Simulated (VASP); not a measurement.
A VASP 6.6.1 single-point calculation on MgSe

INCAR

```
NSW = 0
NELM = 92
EDIFF = 1E-7
LREAL = .FALSE.
ENCUT = 520
LASPH = .TRUE.
SIGMA = 0.02
IBRION = -1
ISIF = 2
GGA = PE
LCHARG = .FALSE.
ISMEAR = -1
PREC = Accurate
LWAVE = .FALSE.
NBANDS = 11
```

KPOINTS

```
KPOINTS created by Atomic Simulation Environment
0
Gamma
1 1 1
0 0 0
```

POSCAR

```
Mg Se
 1.0000000000000000
     0.0000000000000000    2.9438060713000000    3.0133381735999998
     2.9438060713000000    0.0000000000000000    3.0133381735999998
     2.9438060713000000    2.9438060713000000    0.0000000000000000
 Mg  Se
   1   1
Cartesian
  0.0000000000000000  0.0000000000000000  0.0000000000000000
  1.4719030356500000  1.4719030356500000  1.5066690867999999
```

The recommended PBE PAW datasets give the neutral cell 8 valence electrons.

Command

```
mpirun -np 1 vasp_std
```

OSZICAR

```
N       E                     dE             d eps       ncg     rms          rms(c)
DAV:   1     0.369947392637E+02    0.36995E+02   -0.32969E+03    22   0.545E+02
DAV:   2     0.219534355904E+01   -0.34799E+02   -0.30594E+02    22   0.119E+02
DAV:   3    -0.118315176035E+01   -0.33785E+01   -0.33673E+01    28   0.288E+01
DAV:   4    -0.121427338140E+01   -0.31122E-01   -0.31120E-01    28   0.327E+00
DAV:   5    -0.121443240275E+01   -0.15902E-03   -0.15902E-03    28   0.273E-01    0.564E+00
DAV:   6     0.460801197363E+00    0.16752E+01   -0.31612E+00    22   0.651E+00    0.354E+00
DAV:   7     0.635527387217E+00    0.17473E+00   -0.18839E+00    25   0.511E+00    0.298E+00
DAV:   8     0.582159584629E+00   -0.53368E-01   -0.51168E-02    22   0.140E+00    0.305E-01
DAV:   9     0.579676033281E+00   -0.24836E-02   -0.73687E-03    22   0.470E-01    0.383E-01
DAV:  10     0.579122694630E+00   -0.55334E-03   -0.26737E-04    25   0.115E-01    0.461E-02
DAV:  11     0.579130400868E+00    0.77062E-05   -0.14574E-04    22   0.640E-02    0.849E-03
DAV:  12     0.579128995707E+00   -0.14052E-05   -0.39951E-06    28   0.123E-02    0.220E-03
DAV:  13     0.579128918991E+00   -0.76716E-07   -0.21753E-07    22   0.300E-03
   1 F= 0.57912892E+00 E0= 0.57912892E+00  d E =-.600595E-11
```

From OUTCAR

```
k-points           NKPTS =      1   k-points in BZ     NKDIM =      1   number of bands    NBANDS=     11

   NELECT =       8.0000    total number of electrons

   dimension x,y,z NGX =    32 NGY =   32 NGZ =   32
   dimension x,y,z NGXF=    64 NGYF=   64 NGZF=   64

  energy-cutoff  :      520.00
  volume of cell :       52.23
      direct lattice vectors                 reciprocal lattice vectors
     0.000000000  2.943806071  3.013338174    -0.169848145  0.169848145  0.165928937
     2.943806071  0.000000000  3.013338174     0.169848145 -0.169848145  0.165928937
     2.943806071  2.943806071  0.000000000     0.169848145  0.169848145 -0.165928937

 k-points in reciprocal lattice and weights: KPOINTS created by Atomic Simulation Env
   0.00000000  0.00000000  0.00000000       1.000

 E-fermi :   2.5868

 k-point     1 :       0.0000    0.0000    0.0000
  band No.  band energies     occupation
      1      -9.3506      2.00000
      2       1.9793      2.00000
      3       2.0539      2.00000
      4       2.0539      2.00000
      5       4.1906      0.00000
      6       8.3792      0.00000
      7       8.3792      0.00000
      8       8.3999      0.00000
      9      11.4571      0.00000
     10      11.8499      0.00000
     11      12.5920      0.00000

  Total        7.0337665      7.0337665      6.8360074      0.0000000      0.0000000      0.0000000
  in kB      215.7755662    215.7755662    209.7088899      0.0000000      0.0000000      0.0000000
  external PRESSURE =     213.7533407 kB  Pullay stress =       0.0000000 kB

 POSITION                                       TOTAL-FORCE (eV/Angst)
 -----------------------------------------------------------------------------------
      0.00000      0.00000      0.00000        -0.000000     -0.000000      0.000000
      1.47190      1.47190      1.50667         0.000000      0.000000      0.000000
 -----------------------------------------------------------------------------------
    total drift:                               -0.000000     -0.000000     -0.000000

  FREE ENERGIE OF THE ION-ELECTRON SYSTEM (eV)
  ---------------------------------------------------
  free  energy   TOTEN  =         0.5791289190 eV

  energy  without entropy=        0.5791289190  energy(sigma->0) =        0.57912892
```

It converged. Results: gap between bands v and c on the k mesh 2.14 eV; least direct gap on the k mesh 2.14 eV; pressure 21.4 GPa. Band v is the last that the valence electrons fill when counted band by band, and c is the next.

These settings aren't sound, so the numbers aren't properties of the crystal.

The fault: one k point for a small cell.

On sound settings PBE gives a gap of 2.64 eV on its mesh and a pressure of 1.4 GPa for the intended cell. This run's energy (σ→0) differs from it by 4046 meV an atom.

The run took about 4.3 s on one core of a shared host (Intel Xeon Platinum 8488C) and held 0.16 GiB at most.
